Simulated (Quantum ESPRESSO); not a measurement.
Here is a Quantum ESPRESSO 7.5 calculation.

pw.in

```
&CONTROL
  calculation = 'scf'
  prefix = 'pwscf'
  outdir = './tmp'
  pseudo_dir = './pseudo'
  tprnfor = .true.
  tstress = .true.
  disk_io = 'low'
/
&SYSTEM
  ibrav = 0
  nat = 2
  ntyp = 2
  ecutwfc = 36
  ecutrho = 216
  nbnd = 9
  input_dft = 'vdw-df-ob86'
  occupations = 'smearing'
  smearing = 'gaussian'
  degauss = 0.00367493
  tot_charge = 0.1
/
&ELECTRONS
  conv_thr = 4d-10
  electron_maxstep = 120
  mixing_beta = 0.5
  startingwfc = 'atomic'
/
ATOMIC_SPECIES
Si    28.0850 Si.GGA_PBE-JTH.UPF
C     12.0110 C.GGA_PBE-JTH.UPF
CELL_PARAMETERS angstrom
   0.0000000000    2.4175119100    2.4175119100
   2.4175119100    0.0000000000    2.4175119100
   2.4175119100    2.4175119100    0.0000000000
ATOMIC_POSITIONS angstrom
Si     0.0000000000    0.0000000000    0.0000000000
C      2.4175119100    2.4175119100    2.4175119100
K_POINTS automatic
10 10 10 0 0 0
```

Contents of nscf.in:

```
&CONTROL
  calculation = 'nscf'
  prefix = 'pwscf'
  outdir = './tmp'
  pseudo_dir = './pseudo'
  disk_io = 'low'
/
&SYSTEM
  ibrav = 0
  nat = 2
  ntyp = 2
  ecutwfc = 36
  ecutrho = 216
  nbnd = 9
  input_dft = 'vdw-df-ob86'
  occupations = 'tetrahedra_opt'
  tot_charge = 0.1
/
&ELECTRONS
  conv_thr = 1d-08
  electron_maxstep = 120
  mixing_beta = 0.5
  startingwfc = 'atomic'
/
ATOMIC_SPECIES
Si    28.0850 Si.GGA_PBE-JTH.UPF
C     12.0110 C.GGA_PBE-JTH.UPF
CELL_PARAMETERS angstrom
   0.0000000000    2.4175119100    2.4175119100
   2.4175119100    0.0000000000    2.4175119100
   2.4175119100    2.4175119100    0.0000000000
ATOMIC_POSITIONS angstrom
Si     0.0000000000    0.0000000000    0.0000000000
C      2.4175119100    2.4175119100    2.4175119100
K_POINTS automatic
15 15 15 0 0 0
```

Contents of projwfc.in:

```
&PROJWFC
  prefix = 'pwscf'
  outdir = './tmp'
  filpdos = 'p'
  Emin = -9
  Emax = 16
  DeltaE = 0.05
/
```

Potentials or basis: JTH 2.0 PBE.

Launch:

```console
$ OMP_NUM_THREADS=1 pw.x -in pw.in > pw.out
$ OMP_NUM_THREADS=1 pw.x -in nscf.in > nscf.out
$ OMP_NUM_THREADS=1 projwfc.x -in projwfc.in > projwfc.out
```

Q: What does it give for the band gap on the k mesh?

A: None (metal or under the smearing width).

States per cell in windows of 1 eV (zero at the Fermi level; states under -8 eV left out):
| from (eV) | total | C#2 p wfc3 | Si#1 p wfc3 | Si#1 s wfc1 | C#2 s wfc1 | C#2 p wfc4 | C#2 s wfc2 |
| --- | --- | --- | --- | --- | --- | --- | --- |
| -8.0 | 0.25 | 0.10 | 0.01 | 0.12 | 0.01 | 0.00 | 0.00 |
| -7.0 | 0.67 | 0.23 | 0.05 | 0.32 | 0.06 | 0.00 | 0.00 |
| -6.0 | 0.59 | 0.21 | 0.08 | 0.20 | 0.10 | 0.00 | 0.00 |
| -5.0 | 0.56 | 0.22 | 0.14 | 0.11 | 0.08 | 0.00 | 0.00 |
| -4.0 | 0.71 | 0.33 | 0.23 | 0.09 | 0.05 | 0.00 | 0.00 |
| -3.0 | 0.96 | 0.52 | 0.32 | 0.06 | 0.04 | 0.00 | 0.00 |
| -2.0 | 1.09 | 0.66 | 0.31 | 0.05 | 0.04 | 0.00 | 0.00 |
| -1.0 | 1.11 | 0.76 | 0.22 | 0.06 | 0.03 | 0.01 | 0.00 |
| 0.0 | 0.65 | 0.38 | 0.13 | 0.09 | 0.02 | 0.01 | 0.00 |
| 1.0 | 0.60 | 0.23 | 0.16 | 0.16 | 0.03 | 0.01 | 0.00 |
| 2.0 | 0.66 | 0.24 | 0.18 | 0.17 | 0.04 | 0.01 | 0.00 |
| 3.0 | 0.38 | 0.05 | 0.23 | 0.03 | 0.06 | 0.00 | 0.00 |
| 4.0 | 1.22 | 0.14 | 0.83 | 0.03 | 0.16 | 0.01 | 0.01 |
| 5.0 | 1.14 | 0.25 | 0.54 | 0.05 | 0.08 | 0.01 | 0.01 |
| 6.0 | 1.45 | 0.40 | 0.63 | 0.06 | 0.03 | 0.01 | 0.02 |
| 7.0 | 1.41 | 0.47 | 0.64 | 0.03 | 0.01 | 0.03 | 0.01 |

Caveat: the cell carries a net charge on a neutralising background, which shifts energy and pressure; the cell as given lies far from equilibrium.

Run time: the Quantum ESPRESSO run behind this (2 atoms in its input) needed 2.8 min (wall time) on one thread of AMD EPYC 9R45 (Zen 5). The host was shared with other jobs, which can slow a run.
